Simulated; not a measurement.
C started on a F site in rocksalt LiF, 64 atoms, charge −1

All numbers below come from an electronic-structure code, DFT, PBEsol, PAW, plane waves.

Command:

```sh
dft run in.yaml --threads 8 --pin off --max-ram 118750MiB --runs-dir r --events-out ev --progress --plain --backend cuda --devices 0, --max-vram 170GiB
```

The input less its lattice and atoms (starting moments on atoms near the defect: 2 μB in all):

```yaml
crystal:
  symmetry: { detect: false }
kpoints:
  mp_grid: { grid: [1, 1, 1], shift: [0.25, 0.25, 0.25] }
hamiltonian:
  xc: pbesol
total_charge: -1
magnetization:
  spin_polarized: true
scf:
  occupations: { method: fermi_dirac, width: 0.01 }
relax:
  f_tol: 0.03
  max_steps: 80
  escape_saddle: false
  adjacent_minimum: "off"
output:
  forces: true
  eigenvalues: true
  populations: true
  charged_corrections: { epsilon: 9 }
```

Start:

```
F C Li
1.0
     8.01519    0.00000    0.00000
     0.00000    8.01519    0.00000
     0.00000    0.00000    8.01519
F C Li
31 1 32
Direct
  0.25301 0.99691 0.99742
  0.25048 0.99927 0.49710
  0.25050 0.50107 0.99523
  0.74801 0.00026 0.00223
  0.74802 0.99641 0.50128
  0.75533 0.49800 0.00025
  0.74745 0.50211 0.49754
  0.99840 0.25188 0.00028
  0.00113 0.25055 0.49668
  0.00179 0.74755 0.99815
  0.00380 0.75077 0.50277
  0.50018 0.25101 0.99916
  0.49795 0.25047 0.50142
  0.49902 0.75063 0.99663
  0.50006 0.74929 0.49871
  0.00406 0.00653 0.25158
  0.99915 0.99827 0.75494
  0.99841 0.50076 0.25169
  0.00049 0.50065 0.75048
  0.49665 0.99970 0.25298
  0.49871 0.00120 0.74956
  0.49998 0.49766 0.24875
  0.49991 0.50245 0.74734
  0.24892 0.24862 0.25395
  0.25175 0.24367 0.75067
  0.25203 0.75049 0.25004
  0.25181 0.75013 0.74514
  0.75085 0.25250 0.24755
  0.74705 0.24885 0.74888
  0.75218 0.75323 0.24763
  0.74807 0.74860 0.74845
  0.24828 0.50041 0.49839
  0.99665 0.00137 0.99785
  0.00075 0.00052 0.49579
  0.99750 0.49817 0.99945
  0.99902 0.49965 0.49916
  0.49739 0.99711 0.00093
  0.50397 0.00168 0.49920
  0.50051 0.50020 0.99728
  0.49990 0.49540 0.49807
  0.25227 0.24929 0.99659
  0.24770 0.25666 0.50104
  0.24875 0.74626 0.00109
  0.24867 0.74520 0.50238
  0.75425 0.25274 0.99927
  0.74972 0.25129 0.50441
  0.75094 0.75143 0.00232
  0.74956 0.74794 0.50641
  0.25029 0.99843 0.24618
  0.24806 0.00269 0.74691
  0.24770 0.49376 0.24989
  0.24910 0.50497 0.75643
  0.75211 0.99794 0.25122
  0.74688 0.99578 0.74773
  0.74801 0.50311 0.24966
  0.75101 0.49521 0.75026
  0.99877 0.24767 0.25093
  0.99805 0.24780 0.74993
  0.00249 0.74816 0.25327
  0.99574 0.74831 0.75070
  0.49948 0.24652 0.25194
  0.49658 0.24737 0.74980
  0.49982 0.74927 0.24761
  0.50355 0.75028 0.75091
```

Steps:

```json
{"step": "start", "energy less the first (eV)": "0.000", "largest force component (eV/Å)": "0.922"}
{"step": "1", "energy less the first (eV)": "-0.626", "largest force component (eV/Å)": "0.510"}
{"step": "2", "energy less the first (eV)": "-0.915", "largest force component (eV/Å)": "0.278"}
{"step": "3", "energy less the first (eV)": "-0.965", "largest force component (eV/Å)": "0.126"}
{"step": "4", "energy less the first (eV)": "-0.994", "largest force component (eV/Å)": "0.026"}
```

A structure on the way, about -0.91 eV from the start:

```xyz
64
Lattice="8.0152 0.0000 0.0000 0.0000 8.0152 0.0000 0.0000 0.0000 8.0152" Properties=species:S:1:pos:R:3 pbc="T T T"
F     2.0115    8.0125    0.0012
F     1.9973    8.0151    4.0067
F     2.0010    4.0084    7.9983
F     6.0115    8.0085    0.0010
F     6.0098    8.0098    4.0045
F     6.0166    4.0013    8.0140
F     6.0127    4.0099    4.0030
F     7.9982    1.9933    0.0045
F     7.9292    1.9173    4.0006
F     8.0026    6.0160    7.9995
F     7.9643    6.0615    4.0074
F     4.0123    1.9971    0.0014
F     4.0648    1.9605    4.0035
F     4.0190    6.0182    7.9987
F     4.0938    6.0908    4.0076
F     8.0044    0.0150    1.9941
F     7.9971    8.0039    6.0296
F     7.9626    4.0031    1.9549
F     7.9064    4.0136    6.1030
F     4.0157    0.0167    1.9961
F     4.0318    8.0085    6.0147
F     4.1116    3.9988    1.9016
F     4.0712    4.0127    6.0662
F     2.0026    1.9933    1.9793
F     2.0075    1.8368    6.1530
F     1.9941    6.1551    1.8551
F     2.0053    6.0296    6.0216
F     6.0132    1.9874    1.9954
F     6.0098    1.9959    6.0097
F     6.0216    6.0275    1.9809
F     6.0082    6.0260    6.0109
C     2.0038    4.0021    4.0201
Li    8.0138    8.0149    7.9950
Li    0.0100    8.0021    3.9789
Li    7.9869    3.9984    0.0094
Li    0.0134    3.9790    4.0260
Li    3.9889    8.0038    8.0104
Li    4.0160    0.0070    3.9950
Li    4.0058    4.0000    8.0007
Li    4.0021    4.0107    3.9806
Li    2.0142    1.9930    0.0190
Li    1.9746    2.0089    4.0866
Li    1.9900    6.0102    7.9842
Li    2.0141    6.0062    3.9524
Li    6.0178    2.0155    0.0077
Li    6.0044    2.0060    4.0234
Li    6.0139    6.0094    0.0108
Li    6.0088    6.0050    4.0315
Li    2.0034    0.0325    1.9954
Li    2.0030    7.9764    6.0107
Li    2.0295    4.0597    2.0065
Li    1.9687    3.9683    6.0278
Li    6.0137    7.9985    2.0039
Li    6.0045    8.0079    5.9904
Li    6.0206    4.0041    2.0000
Li    5.9958    3.9925    6.0231
Li    0.0036    1.9960    2.0291
Li    0.0306    2.0116    5.9986
Li    0.0378    5.9750    2.0209
Li    8.0143    5.9853    5.9943
Li    3.9987    2.0192    2.0181
Li    3.9632    1.9968    6.0003
Li    3.9632    5.9944    2.0225
Li    4.0040    5.9885    5.9939
```

End:

```
F C Li
1.0
     8.01519    0.00000    0.00000
     0.00000    8.01519    0.00000
     0.00000    0.00000    8.01519
F C Li
31 1 32
Cartesian
  2.0035 8.0122 8.0137
  2.0023 8.0126 4.0059
  2.0032 4.0044 8.0116
  6.0101 8.0125 8.0141
  6.0104 8.0130 4.0054
  6.0110 4.0041 8.0135
  6.0112 4.0049 4.0044
  7.9983 1.9874 0.0070
  7.9138 1.8999 4.0084
  8.0033 6.0186 8.0124
  7.9649 6.0591 4.0056
  4.0177 1.9912 8.0126
  4.0569 1.9531 4.0059
  4.0219 6.0225 8.0038
  4.1080 6.1108 4.0033
  8.0034 8.0149 1.9930
  7.9986 8.0019 6.0242
  7.9646 4.0046 1.9519
  7.9136 4.0048 6.1103
  4.0207 0.0079 1.9892
  4.0184 8.0124 6.0186
  4.1070 4.0051 1.9002
  4.0579 4.0056 6.0595
  2.0025 1.9523 1.9485
  2.0006 1.8920 6.1145
  2.0030 6.1150 1.8958
  2.0028 6.0582 6.0607
  6.0104 1.9910 1.9918
  6.0012 1.9873 6.0229
  6.0203 6.0225 1.9872
  6.0107 6.0191 6.0184
  2.0033 4.0044 4.0064
  8.0140 8.0094 8.0132
  7.9961 7.9946 4.0021
  7.9912 4.0012 0.0155
  7.9968 3.9476 4.0576
  4.0038 8.0123 8.0101
  4.0267 0.0143 4.0022
  4.0249 4.0051 7.9969
  4.0245 4.0532 3.9536
  2.0028 1.9816 0.0150
  1.9439 1.9808 4.0719
  2.0005 6.0274 7.9980
  2.0574 6.0287 3.9486
  6.0071 2.0001 0.0028
  5.9939 1.9829 4.0112
  6.0125 6.0088 8.0147
  6.0262 6.0244 4.0094
  2.0037 0.0155 1.9817
  1.9999 7.9920 6.0272
  2.0575 4.0560 1.9813
  1.9451 3.9554 6.0321
  6.0129 8.0113 2.0032
  6.0066 8.0092 6.0069
  6.0253 4.0052 1.9857
  5.9935 3.9989 6.0298
  0.0134 2.0120 2.0237
  0.0080 2.0057 6.0049
  0.0228 5.9882 2.0197
  0.0110 5.9859 5.9944
  3.9914 2.0202 2.0175
  3.9802 2.0140 5.9952
  3.9947 5.9994 2.0111
  3.9919 5.9910 5.9884
```

Self-consistency was reached.

Time: 5.5 s of wall time on one NVIDIA GB200 with 8 processor threads, on a host shared with other runs; peak host memory 1.7 GiB.

Question: How much energy did the relaxation gain, and which atom moved most?

Answer: 0.99 eV in 4 steps, from a start with small random displacements; atom 9 (F) moved 0.16 Å, the median atom 0.04 Å (drift of the whole cell removed).

The moment started at 2 μB and ended at 2.0 μB; no other spin state is shown. The one k point has no symmetry partners, which can distort the end along one axis.
